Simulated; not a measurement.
# Slab of zincblende GaN (110), 3 layers

The slab is cut from the zincblende crystal, which needn't be the stable phase, as relaxed on PAW files (11.37 Å³/atom), with 16 Å of vacuum and a dipole correction:

```
CELL_PARAMETERS angstrom
3.18049 0.00000 0.00000
0.00000 4.49789 0.00000
0.00000 0.00000 19.18050
ATOMIC_POSITIONS crystal
Ga 0.25000 0.12500 0.41709
N 0.75000 0.87500 0.41709
Ga 0.75000 0.62500 0.50000
N 0.25000 0.37500 0.50000
Ga 0.25000 0.12500 0.58291
N 0.75000 0.87500 0.58291
```

Level of theory: DFT with r²SCAN, scalar-relativistic, in the program; a Γ-centred 8×6×1 k mesh, Fermi–Dirac smearing of 0.02 eV, no spin polarisation. LAPW: all electrons, basis error target 1 meV/atom; PAW: frozen-core files, cutoff 500 eV.

The bulk energy comes from a cell in the slab's orientation on a 8×6×8 mesh. The surface energy is (E(slab) − N·E(bulk))/2A at zero smearing, the mean of both faces; thin slabs carry quantum-size effects.

The PAW files were made under PBE.

**Question.** As cut, the LAPW slab lies 4.633 eV above 6 atoms of bulk. What surface energy is that?

**Answer.** Over two faces of 14.31 Å² it is 161.9 meV/Å², and times 16.02 J/m² per eV/Å² that gives γ = 2.595 J/m².

```csv
method,γ as cut (J/m²)
LAPW,2.595
```

**Question.** Where do the band edges lie?

**Answer.** On the k mesh: gap 0.32 eV, valence top 5.05 eV below the vacuum level.

**Question.** A 2p core hole is made on one atom of each kind in every 1×1 cell (PAW hole dataset, neutral cell, valence without spin). What does it cost by layer?

**Answer.** layer 1 1128.98 eV, layer 2 1129.28 eV. Shifts between layers mean more than the absolute values, and a whole layer of holes screens otherwise than one hole.

Timing: 6 timed runs behind this (inputs of 4 to 6 atoms) took 3.1 s to 2 min of wall time each (median 40 s), on 2 threads of Intel Xeon 6975P-C (Granite Rapids). Launch command: `dft run input.yaml --threads 2 --pin off --max-ram 4096MiB --backend cpu --events-out ev --progress --plain --runs-dir out`. The hosts were shared with other jobs. The program was a development build.
